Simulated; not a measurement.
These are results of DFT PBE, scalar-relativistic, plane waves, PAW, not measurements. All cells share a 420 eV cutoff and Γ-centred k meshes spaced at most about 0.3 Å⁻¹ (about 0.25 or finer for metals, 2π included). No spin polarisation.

Each guess is relaxed in cell and atoms at zero pressure, on a coarse mesh first where it starts far from rest and then on a converged one. The steps can't lower the symmetry of the start, but it can rise. Energies are static (0 K, no zero-point motion).

Two unrelaxed guesses for Si2Sn3:

A.

```cif
data_structure
_symmetry_space_group_name_H-M 'Fmmm'
_symmetry_Int_Tables_number 69
_cell_length_a 4.4003
_cell_length_b 4.7352
_cell_length_c 22.0015
_cell_angle_alpha 90.000
_cell_angle_beta 90.000
_cell_angle_gamma 90.000
_cell_volume 458.43
loop_
_atom_site_label
_atom_site_type_symbol
_atom_site_symmetry_multiplicity
_atom_site_Wyckoff_symbol
_atom_site_fract_x
_atom_site_fract_y
_atom_site_fract_z
_atom_site_occupancy
Si1 Si 8 i 0.00000 0.00000 0.30000 1
Sn1 Sn 8 i 0.50000 0.00000 0.40000 1
Sn2 Sn 4 b 0.50000 0.00000 0.00000 1
```

B.

```cif
data_structure
_symmetry_space_group_name_H-M 'R-3m:H'
_symmetry_Int_Tables_number 166
_cell_length_a 3.1885
_cell_length_b 3.1885
_cell_length_c 39.0508
_cell_angle_alpha 90.000
_cell_angle_beta 90.000
_cell_angle_gamma 120.000
_cell_volume 343.82
loop_
_atom_site_label
_atom_site_type_symbol
_atom_site_symmetry_multiplicity
_atom_site_Wyckoff_symbol
_atom_site_fract_x
_atom_site_fract_y
_atom_site_fract_z
_atom_site_occupancy
Si1 Si 6 c 0.33333 0.66667 0.86667 1
Sn1 Sn 6 c 0.66667 0.33333 0.73333 1
Sn2 Sn 3 a 0.00000 0.00000 0.00000 1
```

**Question.** Which guess leads to the lower structure, and by how much?

**Answer.** B ends lower, by 71 meV/atom. A: Fmmm at 22.9 Å³/atom → I4/mmm at 22.9 Å³/atom; B: R-3m at 22.9 Å³/atom → R-3m at 24.1 Å³/atom. Counting Si atoms around Sn (those within 1.25 times the shortest such distance or 1.15 times the sum of covalent radii, 1.27 where that leaves under three; the shortest distance is added where it exceeds 1.18 times the sum of covalent radii; a slash parts the counts of unlike sites), the end of A has Sn 5 from 3.0 Å/2+8 from 4.6 Å and the end of B has Sn 3 from 3.0 Å/6+2 from 4.9 Å. End of A. Conventional cell: a = 3.356 Å, c = 20.343 Å. Si has 4 Si at 2.53 Å and 5 Sn at 3.04–3.20 Å; around Sn on a site of symmetry 4mm lie 5 Si at 3.04–3.20 Å and 8 Sn at 3.36–3.44 Å; around Sn on a site of symmetry 4/mmm lie 12 Sn at 3.36–3.44 Å. End of B. Conventional cell: a = 3.781 Å, c = 29.203 Å. Si has 3 Si at 2.41 Å, 3 Sn at 2.95 Å and 3 Sn at 3.73 Å; Sn on a site of symmetry 3m has 3 Si at 2.95 Å, 3 Sn at 3.22 Å, 3 Si at 3.73 Å and 6 Sn at 3.78 Å; around Sn on a site of symmetry -3m lie 6 Sn at 3.22 Å and 6 Sn at 3.78 Å.

Ends held by symmetry can be saddle points. Neither end is the lowest form computed: that has Si and Sn ordered on diamond sites, space group R-3m (No. 166) and lies 37 meV/atom below the better end. Even the lowest of the cells shown lies +0.19 eV/atom against the elements. Some candidate types were left out of the draw beforehand, so a known form may be missing.
